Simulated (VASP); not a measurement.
# Fe: single point with PBE

Crystal: Fe.

```
CELL_PARAMETERS angstrom
2.36784 0.00000 0.00000
0.00000 2.36784 0.00000
0.00000 0.00000 2.36784
ATOMIC_POSITIONS crystal
Fe 0.00000 0.00000 0.00000
```

This isn't the form of Fe at room conditions, which is bcc.

```
Program                : VASP 6.6.1
Task                   : single point
Functional             : PBE
Potentials or basis    : VASP PAW PBE potentials, release 64 (Fe)
Cutoff                 : 520 eV
k mesh                 : 25 × 25 × 25
Occupations            : fermi-dirac, width 0.03 eV
Spin                   : collinear spin, typed start
Starting moments       : [3.0] μB
Dipole correction      : no
Further INCAR settings : ALGO = Normal; EDIFF = 1e-06; NBANDS = 14
```

- Pressure: -0.1 GPa
- Band gap on the k mesh: none (metal or under the smearing width)
- Net moment: 2.40 μB per cell
- Site moments: Fe +2.39 μB
- Valence electrons inside the program's atomic spheres: Fe 7.18

Levels at points of the mesh, in eV from the Fermi level:
Spin up:
```csv
k point,band 1,band 2,band 3,band 4,band 5,band 6,band 7,band 8,band 9,band 10
"(0.00, 0.00, 0.00)",-7.82,-3.92,-3.92,-0.58,-0.58,-0.58,18.69,18.69,18.69,22.54
```
Spin down:
```
           k point  band 1  band 2  band 3  band 4  band 5  band 6  band 7
(0.00, 0.00, 0.00)   -7.52   -2.40   -2.40    2.46    2.46    2.46   19.31
```

Run time: 47 s on 1 thread of Intel(R) Xeon(R) 6975P-C (Granite Rapids) (shared host), peak memory 0.23 GiB.
